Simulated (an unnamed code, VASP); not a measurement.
## Co (Co(0001)) in two plane-wave programs

Aim: how closely do two programs agree when they are given the same cell, functional and k mesh?

Method: plane waves, with VASP 6.6.1 beside it; single point at PBE, in the unnamed code.

### Step 1. Set-up

The cell holds 8 atoms: 8 Co. Its edges and angles: a = 2.488 Å, b = 2.488 Å, c = 29.086 Å, α = 90.0°, β = 90.0°, γ = 60.0°. It derives from Co. As first built, before any earlier steps moved the atoms (in the runner's words): 8 layers of hcp Co, cut at this functional's lattice. Vacuum lies along c.

As a file:

```cif
data_structure
_symmetry_space_group_name_H-M 'P 1'
_symmetry_Int_Tables_number 1
_cell_length_a 2.4880
_cell_length_b 2.4880
_cell_length_c 29.0862
_cell_angle_alpha 90.000
_cell_angle_beta 90.000
_cell_angle_gamma 60.000
_cell_volume 155.93
loop_
_atom_site_label
_atom_site_type_symbol
_atom_site_fract_x
_atom_site_fract_y
_atom_site_fract_z
_atom_site_occupancy
Co1 Co 0.66667 0.66667 0.25876 1
Co2 Co 0.00000 0.00000 0.32592 1
Co3 Co 0.66667 0.66667 0.39664 1
Co4 Co 0.00000 0.00000 0.46515 1
Co5 Co 0.66667 0.66667 0.53485 1
Co6 Co 0.00000 0.00000 0.60336 1
Co7 Co 0.66667 0.66667 0.67408 1
Co8 Co 0.00000 0.00000 0.74124 1
```

### Step 2. VASP: single point, PBE

With cell and atoms fixed, the geometry can't cause a difference; cores, projectors, grids and the points listed under the comparison can.

Lines of VASP's logs that name or quote its potential files are left out.

Contents of INCAR:

```
SYSTEM = Co
PREC = Normal
ENCUT = 320
EDIFF = 1E-06
NELM = 120
ISMEAR = 1
SIGMA = 0.15
LREAL = .FALSE.
ALGO = Fast
GGA = PE
NBANDS = 58
ISPIN = 2
MAGMOM = 2 2 2 2 2 2 2 2
LASPH = .TRUE.
LMAXMIX = 4
LORBIT = 11
LWAVE = .FALSE.
LCHARG = .TRUE.
KPAR = 4
IDIPOL = 3
LDIPOL = .TRUE.
DIPOL = 0.5 0.5 0.5
LVHAR = .TRUE.
LVACPOTAV = .TRUE.
NEDOS = 1500
```

Contents of POSCAR:

```
Co
1.0
    2.4880051214      0.0000000000      0.0000000000
    1.2440025607      2.1546756399      0.0000000000
    0.0000000000      0.0000000000     29.0861885504
Co
8
Direct
    0.6666666700      0.6666666700      0.2587571865
    0.0000000000      0.0000000000      0.3259164569
    0.6666666700      0.6666666700      0.3966365085
    0.0000000000      0.0000000000      0.4651489153
    0.6666666700      0.6666666700      0.5348510847
    0.0000000000      0.0000000000      0.6033634915
    0.6666666700      0.6666666700      0.6740835431
    0.0000000000      0.0000000000      0.7412428135
```

Contents of KPOINTS:

```
Automatic mesh
0
Gamma
15 15 1
0 0 0
```

Potentials, in the order of the species: Co (PBE family, release 64).

Started as:

```
$ mpirun -np 4 vasp_std
```

Numbers of over 12 decimals in the logs are rounded to 6 here.

Log:

```text
[banner, memory and clock lines left out]
running    4 mpi-ranks, on    1 nodes
 distrk:  each k-point on    1 cores,    4 groups
 distr:  one band on    1 cores,    1 groups

 POSCAR found type information on POSCAR Co
 POSCAR found :  1 types and       8 ions
 LDA part: xc-table for (Slater+PW92), standard interpolation
 POSCAR, INCAR and KPOINTS ok, starting setup
 FFT: planning ... GRIDC
 FFT: planning ... GRID_SOFT
 FFT: planning ... GRID
 WAVECAR not read
 entering main loop
       N       E                     dE             d eps       ncg     rms          rms(c)
DAV:   1     0.464526237729E+03    0.46453E+03   -0.23864E+04  6352   0.105E+03
DAV:   2    -0.236914944489E+02   -0.48822E+03   -0.45087E+03  6274   0.271E+02
DAV:   3    -0.622123635684E+02   -0.38521E+02   -0.35299E+02  6734   0.104E+02
DAV:   4    -0.629183338234E+02   -0.70597E+00   -0.70423E+00  6928   0.160E+01
DAV:   5    -0.629412057224E+02   -0.22872E-01   -0.22871E-01  9480   0.188E+00    0.293E+01
RMM:   6    -0.824673747452E+02   -0.19526E+02   -0.68084E+01  7144   0.571E+01    0.531E+01
RMM:   7    -0.982916455286E+02   -0.15824E+02   -0.14369E+01  7367   0.217E+01    0.640E+01
RMM:   8    -0.665914019593E+02    0.31700E+02   -0.81380E+00  7019   0.185E+01    0.468E+01
RMM:   9    -0.569974706146E+02    0.95939E+01   -0.10566E+01  7211   0.223E+01    0.294E+01
RMM:  10    -0.624861554461E+02   -0.54887E+01   -0.38129E+00  7116   0.123E+01    0.439E+01
RMM:  11    -0.552755782280E+02    0.72106E+01   -0.41878E+00  7277   0.139E+01    0.233E+01
RMM:  12    -0.541332295668E+02    0.11423E+01   -0.77660E-01  6895   0.545E+00    0.181E+01
RMM:  13    -0.530964783796E+02    0.10368E+01   -0.42629E-01  7034   0.408E+00    0.948E+00
RMM:  14    -0.532748796791E+02   -0.17840E+00   -0.19202E-01  6976   0.236E+00    0.696E+00
[...]
RMM:  37    -0.549538091692E+02   -0.41337E-03   -0.27929E-05  7524   0.215E-02    0.386E-02
RMM:  38    -0.549539020248E+02   -0.92856E-04   -0.77215E-06  6825   0.127E-02    0.256E-02
RMM:  39    -0.549539258594E+02   -0.23835E-04   -0.35699E-06  6106   0.916E-03    0.111E-02
RMM:  40    -0.549539431919E+02   -0.17333E-04   -0.10165E-06  4936   0.582E-03    0.932E-03
RMM:  41    -0.549539561319E+02   -0.12940E-04   -0.63136E-07  4794   0.480E-03    0.674E-03
RMM:  42    -0.549539611501E+02   -0.50182E-05   -0.31410E-07  4606   0.311E-03    0.337E-03
RMM:  43    -0.549539658992E+02   -0.47490E-05   -0.26223E-07  4737   0.309E-03    0.176E-03
RMM:  44    -0.549539665852E+02   -0.68601E-06   -0.93211E-08  4508   0.188E-03
|                                                                             |
|           W    W    AA    RRRRR   N    N  II  N    N   GGGG   !!!           |
|           W    W   A  A   R    R  NN   N  II  NN   N  G    G  !!!           |
|           W    W  A    A  R    R  N N  N  II  N N  N  G       !!!           |
|           W WW W  AAAAAA  RRRRR   N  N N  II  N  N N  G  GGG   !            |
|           WW  WW  A    A  R   R   N   NN  II  N   NN  G    G                |
|           W    W  A    A  R    R  N    N  II  N    N   GGGG   !!!           |
|                                                                             |
|     Did not find any points to average over, which means that no vacuum     |
|     field-free region was found. Please increase the size of  your cell     |
|     in the dimension of the dipole correction to obtain accurate            |
|     workfunction values.                                                    |
|                                                                             |

   1 F= -.54953967E+02 E0= -.54954797E+02  d E =0.249196E-02  mag=    13.1067
```

Parts of OUTCAR (step 2):

```text
ion  position               nearest neighbor table
   1  0.667  0.667  0.259-   2 2.42   2 2.42   2 2.42
   2  0.000  0.000  0.326-   1 2.42   1 2.42   1 2.42   3 2.51   3 2.51   3 2.51
   3  0.667  0.667  0.397-   4 2.46   4 2.46   4 2.46   2 2.51   2 2.51   2 2.51
   4  0.000  0.000  0.465-   3 2.46   3 2.46   3 2.46   5 2.48   5 2.48   5 2.48
   5  0.667  0.667  0.535-   6 2.46   6 2.46   6 2.46   4 2.48   4 2.48   4 2.48
   6  0.000  0.000  0.603-   5 2.46   5 2.46   5 2.46   7 2.51   7 2.51   7 2.51
   7  0.667  0.667  0.674-   8 2.42   8 2.42   8 2.42   6 2.51   6 2.51   6 2.51
   8  0.000  0.000  0.741-   7 2.42   7 2.42   7 2.42

  LATTYP: Found a hexagonal cell.
 ALAT       =     2.4880051214
 C/A-ratio  =    11.6905661890

 Subroutine GETGRP returns: Found 12 space group operations
 (whereof  6 operations were pure point group operations)

The static configuration has the point symmetry C_3v.
 The point group associated with its full space group is D_3d.

 Found     27 irreducible k-points:

   k-points           NKPTS =     27   k-points in BZ     NKDIM =     27   number of bands    NBANDS=     58

   dimension x,y,z NGX =    12 NGY =   12 NGZ =  128
   dimension x,y,z NGXF=    24 NGYF=   24 NGZF=  256

   ENCUT  =  320.0 eV  23.52 Ry    4.85 a.u.   3.63  3.63 42.42*2*pi/ulx,y,z

   NELECT =      72.0000    total number of electrons

 k-points in reciprocal lattice and weights: Automatic mesh
   0.00000000  0.00000000  0.00000000       0.004
   0.06666667  0.00000000  0.00000000       0.027
   0.13333333  0.00000000  0.00000000       0.027
   0.20000000 -0.00000000  0.00000000       0.027
   0.26666667  0.00000000  0.00000000       0.027
   0.33333333  0.00000000  0.00000000       0.027
   0.40000000 -0.00000000  0.00000000       0.027
   0.46666667 -0.00000000  0.00000000       0.027
   0.13333333  0.06666667  0.00000000       0.027
[...]
-0.40000000  0.26666667  0.00000000       0.053
  -0.33333333  0.33333333  0.00000000       0.009

 dipolmoment           0.000000      0.000000      0.000000 electrons x Angstroem

 average (electrostatic) potential at core
       1 -84.8949       2 -85.0118       3 -84.9520       4 -84.9416       5 -84.9416
       6 -84.9520       7 -85.0118       8 -84.8949

 E-fermi :   3.6178

 spin component 1
 k-point     1 :       0.0000    0.0000    0.0000
  band No.  band energies     occupation
    ...
     44       2.7138      1.00000
     45       2.7138      1.00000
     46       2.7654      1.00000
     47       2.7654      1.00000
     48       3.4016      1.03017
     49       3.7211      0.04393
     50       8.1544      0.00000
     51       8.4165      0.00000
     52       9.4469      0.00000
     53      10.3660      0.00000
    ...

 k-point     2 :       0.0667    0.0000    0.0000
  band No.  band energies     occupation
    ...
     43       2.6710      1.00000
     44       2.7254      1.00000
     45       2.7793      1.00000
     46       2.7825      1.00000
     47       3.2295      1.00077
     48       3.9500     -0.00376
     49       4.3390     -0.00000
     50       8.2987      0.00000
     51       8.5528      0.00000
     52       9.5848      0.00000
    ...

 k-point     3 :       0.1333    0.0000    0.0000
  band No.  band energies     occupation
    ...
     42       2.6438      1.00000
     43       2.6811      1.00000
     44       2.7528      1.00000
     45       2.8232      1.00000
     46       3.1974      1.00027
     47       3.9663     -0.00246
     48       4.8587     -0.00000
     49       5.4240     -0.00000
     50       8.7313      0.00000
     51       8.9545      0.00000
    ...

 k-point     4 :       0.2000   -0.0000    0.0000
  band No.  band energies     occupation
    ...
     41       2.5505      1.00000
     42       2.6931      1.00000
     43       2.7836      1.00000
     44       2.8688      1.00000
     45       2.9578      1.00000
     46       3.7458     -0.00253
     47       4.7748     -0.00000
     48       5.8839     -0.00000
     49       6.6708      0.00000
     50       9.4513      0.00000
    ...

 k-point     5 :       0.2667    0.0000    0.0000
  band No.  band energies     occupation
    ...
     41       2.6960      1.00000
     42       2.7160      1.00000
     43       2.8147      1.00000
     44       2.9080      1.00000
     45       3.3791      1.02349
     46       4.3995     -0.00000
     47       5.6546     -0.00000
     48       6.9885      0.00000
     49       8.0328      0.00000
     50      10.4151      0.00000
    ...

 k-point     6 :       0.3333    0.0000    0.0000
  band No.  band energies     occupation
    ...
     40       2.6825      1.00000
     41       2.7816      1.00000
     42       2.8607      1.00000
     43       2.9406      1.00000
     44       3.0265      1.00000
     45       3.9749     -0.00194
     46       5.1878     -0.00000
     47       6.5961     -0.00000
     48       8.1075      0.00000
     49       9.4830      0.00000
    ...

  Total       -1.1032372     -1.1032372     -0.3471311      0.0000000      0.0000000      0.0000000
  in kB      -11.3359913    -11.3359913     -3.5668436      0.0000000      0.0000000      0.0000000
  external PRESSURE =      -8.7462754 kB  Pullay stress =       0.0000000 kB

  energy-cutoff  :      320.00
  volume of cell :      155.93
      direct lattice vectors                 reciprocal lattice vectors
     2.488005121  0.000000000  0.000000000     0.401928433 -0.232053489  0.000000000
     1.244002561  2.154675640  0.000000000     0.000000000  0.464106978  0.000000000
     0.000000000  0.000000000 29.086188550     0.000000000  0.000000000  0.034380579

 POSITION                                       TOTAL-FORCE (eV/Angst)
 -----------------------------------------------------------------------------------
      2.48801      1.43645      7.52626         0.000000     -0.000000      0.023782
      0.00000      0.00000      9.47967        -0.000000     -0.000000      0.015233
      2.48801      1.43645     11.53664        -0.000000     -0.000000     -0.026108
      0.00000      0.00000     13.52941        -0.000000     -0.000000     -0.012845
      2.48801      1.43645     15.55678        -0.000000      0.000000      0.012845
      0.00000      0.00000     17.54954         0.000000      0.000000      0.026108
      2.48801      1.43645     19.60652         0.000000      0.000000     -0.015233
      0.00000      0.00000     21.55993         0.000000      0.000000     -0.023782
 -----------------------------------------------------------------------------------
    total drift:                                0.000001      0.000001     -0.000002

  FREE ENERGIE OF THE ION-ELECTRON SYSTEM (eV)
  ---------------------------------------------------
  free  energy   TOTEN  =       -54.9539665852 eV

  energy  without entropy=      -54.9564585470  energy(sigma->0) =      -54.95479724

 vacuum level on the upper side and lower side of the slab         8.524         8.524

 total charge
# of ion       s       p       d       tot
------------------------------------------
    1        0.487   0.415   7.234   8.136
    2        0.491   0.529   7.257   8.277
    3        0.489   0.521   7.253   8.263
    4        0.492   0.528   7.256   8.275
    5        0.492   0.528   7.256   8.275
    6        0.489   0.521   7.253   8.263
    7        0.491   0.529   7.257   8.277
    8        0.487   0.415   7.234   8.136
--------------------------------------------------
tot          3.917   3.984  58.001  65.902

 magnetization (x)
# of ion       s       p       d       tot
------------------------------------------
    1       -0.011  -0.042   1.780   1.727
    2       -0.015  -0.055   1.732   1.661
    3       -0.015  -0.055   1.693   1.622
    4       -0.015  -0.056   1.694   1.622
    5       -0.015  -0.056   1.694   1.622
    6       -0.015  -0.055   1.693   1.622
    7       -0.015  -0.055   1.732   1.661
    8       -0.011  -0.042   1.780   1.727
--------------------------------------------------
tot         -0.114  -0.417  13.795  13.264

[... 6 further parts left out ...]
```

The magnetic state follows from one typed start and may not be the lowest.

[end of part 1 of 2]

[Lines on the potential files, build, host, timing and source positions are cut from VASP's logs without a mark.]

[Logs are printed without paths, hosts, clocks, repeated set-up lines and the standing remarks that a program may print on its own settings, such as how far it seeks lower states.]

[Hosts, paths, dates, database ids (printed as entryN), source tags and the programs' standing remarks are cut or masked in the printed files.]
